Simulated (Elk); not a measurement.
# CuO (P-6m2) in Elk: further runs

Aim: see how the results for CuO move with the level of theory and the settings. Levels: BLYP, WC, AM05, TB-mBJ. Tasks: band structure.

Program: Elk 11.2.3 (patched build). These are calculated values, not measurements. Logs are shortened: lines on timing, memory, paths and dates and some standing lists are left out, and cuts for length are marked.

## 1. The crystal as given

It takes space group P-6m2 (No. 187, hexagonal). The conventional cell has a = 2.836 Å, b = 2.836 Å, c = 2.768 Å, α = 90.00°, β = 90.00°, γ = 120.00°. Around Cu (site symmetry -6m2) lie 6 O at 2.14 Å. Around O (site symmetry -6m2) lie 6 Cu at 2.14 Å.

Measurements of this composition are mostly on another form, of space group No. 15.

## 2. Band structure, BLYP

The input, elk.in:

```
tasks
  0
  21

xctype
  100 106 131

rgkmax
  10.0

gmaxvr
  20.0

lmaxapw
  10

lmaxo
  8

nrmtscf
  1.5

nxlo
  2

lorbcnd
  .true.

nempty
  8

epspot
  1e-06

epsengy
  1e-05

maxscl
  120

stype
  3

swidth
  0.001837466

tforce
  .true.

plot1d
  8 80
  0.0 0.0 0.0
  0.5 0.0 0.0
  0.3333333333 0.3333333333 0.0
  0.0 0.0 0.0
  0.0 0.0 0.5
  0.5 0.0 0.5
  0.3333333333 0.3333333333 0.5
  0.0 0.0 0.5

sppath
  './'

avec
  5.35987765830 0.00000000000 0.00000000000
  -2.67993881970 4.64179021581 0.00000000000
  0.00000000000 0.00000000000 5.23097503628

atoms
  2
  'Cu.in'
  1
  0.0000000000 0.0000000000 0.0000000000   0.000 0.000 0.000
  'O.in'
  1
  0.6666666667 0.3333333333 0.5000000000   0.000 0.000 0.000

ngridk
  9 9 8
```

The input, Cu.in:

```
 'Cu'                                       : spsymb
 'copper'                                   : spname
  -29.0000                                  : spzn
   115837.2717                              : spmass
  0.371391E-06    2.1600    42.9740    500    : rminsp, rmt, rmaxsp, nrmt
  10                                        : nstsp
   1   0   1   2.00000  T                   : nsp, lsp, ksp, occsp, spcore
   2   0   1   2.00000  T
   2   1   1   2.00000  T
   2   1   2   4.00000  T
   3   0   1   2.00000  T
   3   1   1   2.00000  F
   3   1   2   4.00000  F
   3   2   2   4.00000  F
   3   2   3   6.00000  F
   4   0   1   1.00000  F
   1                                        : apword
    0.1500   0  F                           : apwe0, apwdm, apwve
   0                                        : nlx
   5                                        : nlorb
   0   2                                    : lorbl, lorbord
    0.1500   0  F                           : lorbe0, lorbdm, lorbve
    0.1500   1  F
   1   2                                    : lorbl, lorbord
    0.1500   0  F                           : lorbe0, lorbdm, lorbve
    0.1500   1  F
   2   2                                    : lorbl, lorbord
    0.1500   0  F                           : lorbe0, lorbdm, lorbve
    0.1500   1  F
   1   2                                    : lorbl, lorbord
    0.1500   0  F                           : lorbe0, lorbdm, lorbve
   -2.6152   0  T
   2   2                                    : lorbl, lorbord
    0.1500   0  F                           : lorbe0, lorbdm, lorbve
   -0.1918   0  T
```

The input, O.in:

```
 'O'                                        : spsymb
 'oxygen'                                   : spname
  -8.00000                                  : spzn
   29165.12205                              : spmass
  0.707107E-06    1.6200    30.4661    300    : rminsp, rmt, rmaxsp, nrmt
   4                                        : nstsp
   1   0   1   2.00000  T                   : nsp, lsp, ksp, occsp, spcore
   2   0   1   2.00000  F
   2   1   1   2.00000  F
   2   1   2   2.00000  F
   1                                        : apword
    0.1500   0  F                           : apwe0, apwdm, apwve
   0                                        : nlx
   3                                        : nlorb
   0   2                                    : lorbl, lorbord
    0.1500   0  F                           : lorbe0, lorbdm, lorbve
    0.1500   1  F
   1   2                                    : lorbl, lorbord
    0.1500   0  F                           : lorbe0, lorbdm, lorbve
    0.1500   1  F
   0   2                                    : lorbl, lorbord
    0.1500   0  F                           : lorbe0, lorbdm, lorbve
   -0.8727   0  T
```

Potentials or basis: APW+lo converged.

Run with:

```console
$ OMP_NUM_THREADS=2 elk
```

INFO.OUT:

```text
┌─────────────────────────┐
│ Elk code version 11.2.3 │
└─────────────────────────┘

All units are atomic (Hartree, Bohr, etc.)

┌─────────────────────────────────────────────────┐
│ Ground-state run starting from atomic densities │
└─────────────────────────────────────────────────┘

Lattice vectors :
   5.359877658       0.000000000       0.000000000
  -2.679938820       4.641790216       0.000000000
   0.000000000       0.000000000       5.230975036

Reciprocal lattice vectors :
   1.172262822      0.6768062529      -0.000000000
   0.000000000       1.353612510       0.000000000
   0.000000000      -0.000000000       1.201149932

Unit cell volume      :    130.1436651
Brillouin zone volume :    1.905972245

Muffin-tin inner radius fraction :   0.1000000000E-01

Nuclei treated as point charges

Species : 1 (Cu)
 parameters loaded from : Cu.in
 name : copper
 nuclear charge    :   -29.00000000
 electronic charge :    29.00000000
 atomic mass :    115837.2717
 muffin-tin radius :    2.160000000
 number of radial points in muffin-tin :    749
 inner part over the whole radius :   0.9902155737E-02
 number on inner part of muffin-tin    :    533
 approximate nuclear radius :   0.7406004541E-04
 number of mesh points to nuclear radius :    268
 atomic positions (lattice), magnetic fields (Cartesian) :
  1 :   0.00000000  0.00000000  0.00000000    0.00000000  0.00000000  0.00000000

Species : 2 (O)
 parameters loaded from : O.in
 name : oxygen
 nuclear charge    :   -8.000000000
 electronic charge :    8.000000000
 atomic mass :    29165.12205
 muffin-tin radius :    1.620000000
 number of radial points in muffin-tin :    449
 inner part over the whole radius :   0.9697086216E-02
 number on inner part of muffin-tin    :    311
 approximate nuclear radius :   0.5115538663E-04
 number of mesh points to nuclear radius :    141
 atomic positions (lattice), magnetic fields (Cartesian) :
  1 :   0.66666667  0.33333333  0.50000000    0.00000000  0.00000000  0.00000000

Total number of atoms per unit cell :    2
Total muffin-tin volume :    60.02211313
 ratio of muffin-tin to unit cell volume :   0.4611988843

Spin treatment :
 spin-unpolarised

Number of Bravais lattice symmetries :   24
Number of crystal symmetries         :   12
Crystal has no inversion symmetry
Complex Hermitian eigensolver will be used

k-point grid :      9     9     8
k-point offset :    0.000000000       0.000000000       0.000000000
k-point set is reduced with full crystal symmetry group
Total number of k-points :       95

Muffin-tin radius times maximum |G+k| :    10.00000000
 using average radius
Maximum |G+k| for APW functions       :    5.291005291
Maximum (1/2)|G+k|²                   :    13.99736849
Maximum |G| for potential and density :    20.00000000
Constant for pseudocharge density :   11
 order of it for each species :   18  18
 order of it for pair densities of each species (exact exchange by exxq0 0: 20) :   18  15
Radial integration step length :    1

G-vector grid sizes :     35    35    35
Number of G-vectors :    17541

Maximum angular momentum used for
 APW functions            :   10
 outer part of muffin-tin :    8
 inner part of muffin-tin :    2

Total nuclear charge    :   -37.00000000
Total core charge       :    14.00000000
Total valence charge    :    23.00000000
Total excess charge     :    0.000000000
Total electronic charge :    37.00000000

Effective Wigner radius, rₛ :   0.9434326452

Number of empty states         :     16
Total number of valence states :     28
Total number of core states    :     14

Conduction state local-orbitals added automatically
Third-order local-orbitals added for an l without core states : F
Total number of local-orbitals :    212

Using Libxc version 7.0.0
Exchange-correlation functional :    100   106   131
 gga_x_b88; gga_c_lyp
 gradient requirement :    2
 generalised gradient approximation (GGA)

[... 17 lines left out ...]

Energies :
 Fermi                       :     0.17394228358785
 sum of occupied eigenvalues :     -987.58104109328
 electron kinetic            :      1752.1562760093
 core electron kinetic       :      1557.5214840344
 Coulomb                     :     -3406.7379959150
 Coulomb potential           :     -2652.4599930467
 nuclear-nuclear             :     -287.77558572862
 electron-nuclear            :     -3593.8121488207
 Madelung                    :     -2080.5079993917
 xc potential                :     -87.277324055862
 exchange                    :     -74.370449952972
 correlation                 :     -1.7089730492763
 electron entropic           :    -0.15076426323595E-02
 total energy                :     -1730.6626505506

Density of states at Fermi energy :    138.8078257
 (states/Hartree/unit cell)

Estimated indirect band gap :   0.5220621711E-03
 from k-point 9 to k-point 52
Estimated direct band gap   :   0.8906379685E-02
 at k-point 63

Charges :
 core                        :    14.00000000
 valence                     :    23.00000000
 interstitial                :    2.321244446
 muffin-tins (core leakage)
  species : 1 (Cu)
   atom 1                    :    26.83859062     (  0.6492382451E-03)
  species : 2 (O)
   atom 1                    :    7.840164932     ( -0.8498225532E-06)
 total in muffin-tins        :    34.67875555
 total calculated charge     :    36.99902449
 total charge                :    37.00000000
 error                       :   0.9755066640E-03

┌─────────────────┐
│ Loop number : 2 │
└─────────────────┘

Energies :
 Fermi                       :     0.17085862888375
 sum of occupied eigenvalues :     -987.67527115635
 electron kinetic            :      1750.9955387841
 core electron kinetic       :      1556.5656533056
 Coulomb                     :     -3407.2182702832
 Coulomb potential           :     -2652.0811946260
 nuclear-nuclear             :     -287.77558572862
 electron-nuclear            :     -3595.1492322480
 Madelung                    :     -2081.1776729702
 xc potential                :     -86.589615314440
 exchange                    :     -74.407555408380
 correlation                 :     -1.7092943813337
 electron entropic           :    -0.14280865614010E-02
 total energy                :     -1732.3410093754

Density of states at Fermi energy :    130.9403517
 (states/Hartree/unit cell)

Estimated indirect band gap :   0.3376398396E-03
 from k-point 50 to k-point 35
Estimated direct band gap   :   0.9613183180E-02
 at k-point 62

Charges :
 core                        :    14.00000000
 valence                     :    23.00000000
 interstitial                :    2.313166054
 muffin-tins (core leakage)
  species : 1 (Cu)
   atom 1                    :    26.87209901     (  0.6457522204E-03)
  species : 2 (O)
   atom 1                    :    7.814734931     ( -0.8496608825E-06)
 total in muffin-tins        :    34.68683395
 total calculated charge     :    36.99902932
 total charge                :    37.00000000
 error                       :   0.9706826013E-03

RMS change in Kohn-Sham potential (target) :    211.5479509     (  0.1000000000E-05)
Absolute change in total energy (target)   :    1.678358825     (  0.1000000000E-04)

[... 21 loops left out; their totals and residuals stand in TOTENERGY.OUT and RMSDVS.OUT ...]

┌──────────────────┐
│ Loop number : 24 │
└──────────────────┘

Energies :
 Fermi                       :     0.25188967418130
 sum of occupied eigenvalues :     -984.25746537680
 electron kinetic            :      1759.0908534607
 core electron kinetic       :      1557.1987572444
 Coulomb                     :     -3413.1615763912
 Coulomb potential           :     -2644.2843801955
 nuclear-nuclear             :     -287.77558572862
 electron-nuclear            :     -3614.6462901671
 Madelung                    :     -2091.0193862934
 xc potential                :     -99.063938642003
 exchange                    :     -74.853139606759
 correlation                 :     -1.7145163086493
 electron entropic           :    -0.62240364043412E-03
 total energy                :     -1730.6390012495

Density of states at Fermi energy :    51.80653107
 (states/Hartree/unit cell)

Estimated indirect band gap :   0.4432480613E-02
 from k-point 35 to k-point 67
Estimated direct band gap   :   0.1926168152E-01
 at k-point 76

Charges :
 core                        :    14.00000000
 valence                     :    23.00000000
 interstitial                :    2.272603357
 muffin-tins (core leakage)
  species : 1 (Cu)
   atom 1                    :    27.59056631     (  0.5996417349E-03)
  species : 2 (O)
   atom 1                    :    7.136830334     ( -0.8466240526E-06)
 total in muffin-tins        :    34.72739664
 total calculated charge     :    36.99910573
 total charge                :    37.00000000
 error                       :   0.8942704206E-03

RMS change in Kohn-Sham potential (target) :   0.6272020827E-06 (  0.1000000000E-05)
Absolute change in total energy (target)   :   0.1495891411E-05 (  0.1000000000E-04)

Convergence targets achieved

┌──────────────────┐
│ Loop number : 25 │
└──────────────────┘

Energies :
 Fermi                       :     0.25188967460628
 sum of occupied eigenvalues :     -984.25746542561
 electron kinetic            :      1759.0908536415
 core electron kinetic       :      1557.1987571978
 Coulomb                     :     -3413.1615766773
 Coulomb potential           :     -2644.2843800200
 nuclear-nuclear             :     -287.77558572862
 electron-nuclear            :     -3614.6462909107
 Madelung                    :     -2091.0193866673
 xc potential                :     -99.063939047074
 exchange                    :     -74.853139625119
 correlation                 :     -1.7145163088495
 electron entropic           :    -0.62240368083461E-03
 total energy                :     -1730.6390013734

Density of states at Fermi energy :    51.80653459
 (states/Hartree/unit cell)

Estimated indirect band gap :   0.4432480972E-02
 from k-point 35 to k-point 67
Estimated direct band gap   :   0.1926167888E-01
 at k-point 76

Charges :
 core                        :    14.00000000
 valence                     :    23.00000000
 interstitial                :    2.272603357
 muffin-tins (core leakage)
  species : 1 (Cu)
   atom 1                    :    27.59056633     (  0.5996417336E-03)
  species : 2 (O)
   atom 1                    :    7.136830316     ( -0.8466242258E-06)
 total in muffin-tins        :    34.72739664
 total calculated charge     :    36.99910573
 total charge                :    37.00000000
 error                       :   0.8942704194E-03

┌──────────────────────────────┐
│ Self-consistent loop stopped │
└──────────────────────────────┘

Warning : core states of species 1 leak from the muffin-tin :   0.5996417336E-03

Wrote STATE.OUT

Warning : forces can be off the total's slope at a low rgkmax or by a GGA

Forces :
 species :    1 (Cu)
  atom :    1
   Hellmann-Feynman          :    -0.00000000    0.00000000    0.00000000
   IBS                       :     0.00000000   -0.00000000    0.00000000
   total force               :     0.00000000    0.00000000    0.00000000
   total magnitude           :     0.00000000
 species :    2 (O)
  atom :    1
   Hellmann-Feynman          :    -0.00000000   -0.00000000    0.00000000
   IBS                       :     0.00000000    0.00000000    0.00000000
   total force               :     0.00000000   -0.00000000    0.00000000
   total magnitude           :     0.00000000
```

Wall time 2.8 min (2 threads of Intel Xeon Platinum 8488C (Sapphire Rapids), shared host); peak memory 0.14 GiB.

Results:

* Free energy: -47093.0863 eV
* Band gap along the path: none (metal or under the smearing width)
* Density of states at the Fermi level: 1.90 states/eV per cell

Levels at the corners of the path, in eV from the Fermi level:
| point | band 9 | band 10 | band 11 | band 12 | band 13 | band 14 |
| --- | --- | --- | --- | --- | --- | --- |
| Γ | -1.73 | -1.73 | -0.14 | -0.14 | 1.25 | 15.61 |
| M | -1.84 | -1.30 | -1.22 | 0.29 | 6.20 | 8.81 |
| K | -1.92 | -1.66 | -1.65 | 0.56 | 9.07 | 9.48 |
| Γ | -1.73 | -1.73 | -0.14 | -0.14 | 1.25 | 15.61 |
| A | -2.21 | -1.54 | -0.18 | -0.18 | 7.18 | 7.95 |
| L | -1.42 | -1.38 | -1.15 | 0.55 | 5.20 | 11.47 |
| H | -1.61 | -1.52 | -0.49 | 0.52 | 6.41 | 7.37 |
| A | -2.21 | -1.54 | -0.18 | -0.18 | 7.18 | 7.95 |

Caveat: with lmaxo under 10 this program's forces and energies of distorted or low-symmetry cells aren't converged; an odd number of electrons without spin polarisation forces a metal; a magnetic or distorted state may lie lower; the run has no spin polarisation; semilocal functionals often make such compounds metallic where correlation or magnetic order opens a gap, which also shifts bond lengths; some core charge leaks from the spheres.

[end of part 1 of 3]
